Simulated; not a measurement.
NaZn₄As₃, a slab in vacuum

```
CELL_PARAMETERS angstrom
4.32828 0.00000 0.00000
2.21168 -3.63552 0.00000
0.00000 0.00000 26.36579
ATOMIC_POSITIONS crystal
Na 0.31207 0.46513 0.42532
Zn 0.06310 0.04797 0.32239
Zn 0.68894 0.74506 0.51997
Zn 0.98865 0.15146 0.58307
Zn 0.34087 0.42439 0.67761
As 0.03888 0.07868 0.49711
As 0.73455 0.75814 0.34491
As 0.65256 0.86484 0.63153
```

Method: r2SCAN, dipole correction along c, no spin polarisation; PAW, plane waves to 500 eV, 5×5×1 (shifted by 0.5, 0.5, 0 steps) mesh, fermi-dirac occupations (width 0.1063 eV), atoms fixed.

Question: Metal or insulator?

Answer: It is a metal, with about 2.9 states/eV a cell as the mean within 0.25 eV of the Fermi level, mostly As p (64 %) and Zn s (24 %).

Question: What is the formation energy?

Answer: -0.02 eV an atom against the elements' usual phases (free molecules for gases, crystals otherwise, with no correction for O₂ or N₂), too near zero to call. Relaxing would lower it.

Question: Where is the largest force?

Answer: The largest is on Zn4: 1.80 eV/Å, components (-0.09, 0.18, 1.79). It makes 167° with the line to a nearest neighbour, As6 at 2.28 Å, pointing away from it.

Question: What do density and ELF say about some of the short contacts?

Answer: Zn–As at 2.28 Å: least valence density 0.55 e/Å³ and ELF 0.48 there. Zn–Zn at 2.72 Å: least valence density 0.22 e/Å³ and ELF 0.32 there. Na–As at 2.93 Å: least valence density 0.08 e/Å³ and ELF 0.03 there. These are pseudo-fields; inside the PAW spheres they differ from the all-electron ones.

Origin: a slab in vacuum, so it need not be a known compound. Caveats: the exchange-correlation potential is rough where the density is thin; the k mesh is coarse if the cell is a metal; atoms or cell far from equilibrium; stress is the mean over slab and vacuum.

Run time: the run behind this (8 atoms in its input) took 2.2 min of wall time on 2 threads (processor not recorded). The program was a development build.
